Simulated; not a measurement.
Theory: DFT PBE, scalar-relativistic, plane waves, PAW. All cells share a 420 eV cutoff and Γ-centred k meshes spaced about 0.3 Å⁻¹ or finer (0.25 for metals, 2π included). No spin polarisation in the final relaxations.

Temperature and zero-point effects are left out. All come from trial cells, and lower structures may exist.

Task: Order these relaxed structures of Tl2Te by energy, lowest first, with the energy over the lowest of them.
A.

```cif
data_structure
_symmetry_space_group_name_H-M 'Fm-3m'
_symmetry_Int_Tables_number 225
_cell_length_a 7.9421
_cell_length_b 7.9421
_cell_length_c 7.9421
_cell_angle_alpha 90.000
_cell_angle_beta 90.000
_cell_angle_gamma 90.000
_cell_volume 500.96
loop_
_atom_site_label
_atom_site_type_symbol
_atom_site_symmetry_multiplicity
_atom_site_Wyckoff_symbol
_atom_site_fract_x
_atom_site_fract_y
_atom_site_fract_z
_atom_site_occupancy
Tl1 Tl 8 c 0.25000 0.25000 0.75000 1
Te1 Te 4 b 0.50000 0.00000 0.00000 1
```

B.

```cif
data_structure
_symmetry_space_group_name_H-M 'P-3m1'
_symmetry_Int_Tables_number 164
_cell_length_a 4.8531
_cell_length_b 4.8531
_cell_length_c 5.6813
_cell_angle_alpha 90.000
_cell_angle_beta 90.000
_cell_angle_gamma 120.000
_cell_volume 115.88
loop_
_atom_site_label
_atom_site_type_symbol
_atom_site_symmetry_multiplicity
_atom_site_Wyckoff_symbol
_atom_site_fract_x
_atom_site_fract_y
_atom_site_fract_z
_atom_site_occupancy
Tl1 Tl 2 d 0.66667 0.33333 0.79584 1
Te1 Te 1 b 0.00000 0.00000 0.50000 1
```

Result: B (0 meV/atom), A (27 meV/atom). Forms: B P-3m1; A anti-fluorite type, Fm-3m. Counting Te atoms around Tl (those within 1.25 times the shortest such distance or 1.15 times the sum of covalent radii; the shortest distance is added where it is long for a bond): B has Tl 3; A has Tl 4 from 3.4 Å.

Spin–orbit coupling, which can matter for Te and Tl, is left out. With atoms moved at random, P-3m1 came back. Without a clear test, and held by symmetry: Fm-3m. The part of the Crystallography Open Database at hand lists Tl2Te in space group No. 15, which no cell shown has. Some candidate types were left out of the draw beforehand, so a known form may be missing.

Timing: 4 of the runs behind this (PBE cell relaxation; inputs of 3 atoms) took 16 to 68 s of wall time each, on one thread of Arm Neoverse V1. Launch command: `dft run input.yaml --threads 1 --pin off --max-ram 2560MiB --backend cpu --events-out ev --progress --plain --runs-dir out`. The hosts were shared, and the program was a development build.
